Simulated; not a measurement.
Geometry optimisation, DFT PBE, scalar-relativistic, plane waves, PAW.

Input file:

```yaml
crystal:
  lattice:
    - [8.591347, 0.0, 0.0]
    - [4.295674, 7.440325, 0.0]
    - [0.0, 0.0, 15.676537]
  atoms:
    - { symbol: Al, position: [0.1111111, 0.1111111, 0.0637896] }
    - { symbol: Al, position: [0.4444444, 0.1111111, 0.0637896] }
    - { symbol: Al, position: [0.7777778, 0.1111111, 0.0637896] }
    - { symbol: Al, position: [0.1111111, 0.4444444, 0.0637896] }
    - { symbol: Al, position: [0.4444444, 0.4444444, 0.0637896] }
    - { symbol: Al, position: [0.7777778, 0.4444444, 0.0637896] }
    - { symbol: Al, position: [0.1111111, 0.7777778, 0.0637896] }
    - { symbol: Al, position: [0.4444444, 0.7777778, 0.0637896] }
    - { symbol: Al, position: [0.7777778, 0.7777778, 0.0637896] }
    - { symbol: Al, position: [-0.1111111, 0.2222222, 0.2129468] }
    - { symbol: Al, position: [0.2222222, 0.2222222, 0.2129468] }
    - { symbol: Al, position: [0.5555556, 0.2222222, 0.2129468] }
    - { symbol: Al, position: [-0.1111111, 0.5555556, 0.2129468] }
    - { symbol: Al, position: [0.2222222, 0.5555556, 0.2129468] }
    - { symbol: Al, position: [0.5555556, 0.5555556, 0.2129468] }
    - { symbol: Al, position: [-0.1111111, 0.8888889, 0.2129468] }
    - { symbol: Al, position: [0.2222222, 0.8888889, 0.2129468] }
    - { symbol: Al, position: [0.5555556, 0.8888889, 0.2129468] }
    - { symbol: Al, position: [0.0, 0.0, 0.362104] }
    - { symbol: Al, position: [0.3333333, 0.0, 0.362104] }
    - { symbol: Al, position: [0.6666667, 0.0, 0.362104] }
    - { symbol: Al, position: [0.0, 0.3333333, 0.362104] }
    - { symbol: Al, position: [0.3333333, 0.3333333, 0.362104] }
    - { symbol: Al, position: [0.6666667, 0.3333333, 0.362104] }
    - { symbol: Al, position: [0.0, 0.6666667, 0.362104] }
    - { symbol: Al, position: [0.3333333, 0.6666667, 0.362104] }
    - { symbol: Al, position: [0.6666667, 0.6666667, 0.362104] }
    - { symbol: "N", position: [0.6550006, 0.3439008, 0.4877695] }
    - { symbol: H, position: [0.652422, 0.3337668, 0.5534728] }
basis:
  ecutwfc: 420.0
kpoints:
  mp_grid: { grid: [2, 2, 1] }
hamiltonian:
  xc: pbe
scf:
  occupations: { method: fermi_dirac, width: 0.15 }
  lower_state_search: "off"
relax:
  f_tol: 0.03
  max_steps: 60
  adjacent_minimum: "off"
  constraints: [{ sites: [0, 1, 2, 3, 4, 5, 6, 7, 8] }]
output:
  write_density: true
  write_potential: true
  elf: true
  volumetric_format: npy
```

Launched with:

```bash
$ dft run input.yaml --threads 2 --pin off --max-ram 5120MiB --backend cpu --events-out ev --progress --plain --runs-dir out
```

Question: Where does it end, and by what steps?

Answer: It converged. The force dipped under the threshold on the way, but the program's further checks kept it going. Limits of this set-up: coarse k mesh, thin slab, slab without dipole correction, odd electron count without spin. After 14 steps the energy has fallen by 3.674 eV; N28 moved furthest, 1.96 Å. Joined: Al23–N28 (3.43 → 1.95 Å), Al26–N28 (3.40 → 1.95 Å).

```json
{"step": "0", "energy less start (eV)": "0.0000", "largest force component (eV/Å)": "2.810", "accepted": "yes"}
{"step": "1", "energy less start (eV)": "-0.4235", "largest force component (eV/Å)": "1.860", "accepted": "yes"}
{"step": "2", "energy less start (eV)": "-0.5820", "largest force component (eV/Å)": "1.743", "accepted": "yes"}
{"step": "3", "energy less start (eV)": "-0.8041", "largest force component (eV/Å)": "0.706", "accepted": "yes"}
{"step": "4", "energy less start (eV)": "-1.0774", "largest force component (eV/Å)": "1.091", "accepted": "yes"}
{"step": "5", "energy less start (eV)": "-1.4900", "largest force component (eV/Å)": "1.473", "accepted": "yes"}
{"step": "6", "energy less start (eV)": "-2.0772", "largest force component (eV/Å)": "1.701", "accepted": "yes"}
{"step": "7", "energy less start (eV)": "-2.6238", "largest force component (eV/Å)": "1.524", "accepted": "yes"}
{"step": "8", "energy less start (eV)": "-2.9993", "largest force component (eV/Å)": "0.975", "accepted": "yes"}
{"step": "9", "energy less start (eV)": "-3.3254", "largest force component (eV/Å)": "0.651", "accepted": "yes"}
{"step": "10", "energy less start (eV)": "-3.5213", "largest force component (eV/Å)": "0.499", "accepted": "yes"}
{"step": "11", "energy less start (eV)": "-3.6337", "largest force component (eV/Å)": "0.277", "accepted": "yes"}
{"step": "12", "energy less start (eV)": "-3.6733", "largest force component (eV/Å)": "0.024", "accepted": "yes"}
{"step": "13", "energy less start (eV)": "-3.6733", "largest force component (eV/Å)": "0.024", "accepted": "yes"}
{"step": "14", "energy less start (eV)": "-3.6744", "largest force component (eV/Å)": "0.022", "accepted": "yes"}
```

```xyz
29
Lattice="8.5913 0.0000 0.0000 4.2957 7.4403 0.0000 0.0000 0.0000 15.6765" Properties=species:S:1:pos:R:3
Al 1.432 0.827 1.000
Al 4.296 0.827 1.000
Al 7.159 0.827 1.000
Al 2.864 3.307 1.000
Al 5.728 3.307 1.000
Al 8.591 3.307 1.000
Al 4.296 5.787 1.000
Al 7.159 5.787 1.000
Al 10.023 5.787 1.000
Al 0.024 1.639 3.325
Al 2.843 1.638 3.323
Al 5.731 1.622 3.313
Al 1.435 4.120 3.311
Al 4.274 4.146 3.313
Al 7.187 4.146 3.314
Al 2.876 6.617 3.311
Al 5.730 6.638 3.324
Al 8.584 6.618 3.311
Al -0.002 -0.004 5.700
Al 2.872 -0.005 5.699
Al 5.732 -0.058 5.633
Al 1.434 2.484 5.699
Al 4.196 2.419 5.648
Al 7.263 2.421 5.652
Al 2.819 4.986 5.632
Al 5.731 5.076 5.649
Al 8.643 4.986 5.633
N 5.727 3.305 6.467
H 5.726 3.305 7.494
```

Run time: 2.2 min on 2 threads of Arm Neoverse V2, on a shared host, peak memory 1.5 GiB.
